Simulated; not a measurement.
# LaGa2: the cost of one run

Method: DFT PBE, scalar-relativistic, plane waves, PAW.

2 further runs of the same task are left out: 2 set aside as unsound or not needed.

## 1. The starting structure

Symmetry: P6/mmm, No. 191, hexagonal system. Conventional cell: a = 4.332 Å, b = 4.332 Å, c = 4.460 Å, α = 90.00°, β = 90.00°, γ = 120.00°. Around La (site symmetry 6/mmm) lie 12 Ga at 3.35 Å. Ga (site symmetry -6m2) has 3 Ga at 2.50 Å as nearest neighbours.

Coordinates:

```
CELL_PARAMETERS angstrom
4.33238 0.00000 0.00000
-2.16619 3.75195 0.00000
0.00000 0.00000 4.46001
ATOMIC_POSITIONS crystal
La 0.00000 0.00000 0.00000
Ga 0.33333 0.66667 0.50000
Ga 0.66667 0.33333 0.50000
```

It is the result of an earlier relaxation at this level (volume 24.17 Å³/atom; gap on the mesh: none (metal)).

## 2. Bulk reference on the slab's mesh

The input, input.yaml:

```yaml
crystal:
  lattice:
    - [4.3323827868, 0.0, 0.0]
    - [-2.1661913934, 5.8282810844, 0.0]
    - [2.1661913934, 2.4153185569, 2.8711307401]
  atoms:
    - { symbol: La, position: [0.0, 0.0, 0.0] }
    - { symbol: Ga, position: [0.8333333333, 0.5, 0.8333333333] }
    - { symbol: Ga, position: [0.1666666667, 0.5, 0.1666666667] }
basis:
  ecutwfc: 420
kpoints:
  mp_grid: { grid: [9, 6, 12] }
hamiltonian:
  xc: pbe
scf:
  occupations: { method: gaussian, width: 0.1 }
output:
  forces: true
  stress: true
  eigenvalues: true
```

Command:

```
> dft run input.yaml --threads 2 --pin off --max-ram 5632MiB --backend cpu --events-out ev --progress --plain --runs-dir out
```

What time and memory should one allow on 2 threads of Arm Neoverse V1, shared host?

About 16 s, with a peak of 0.68 GiB.
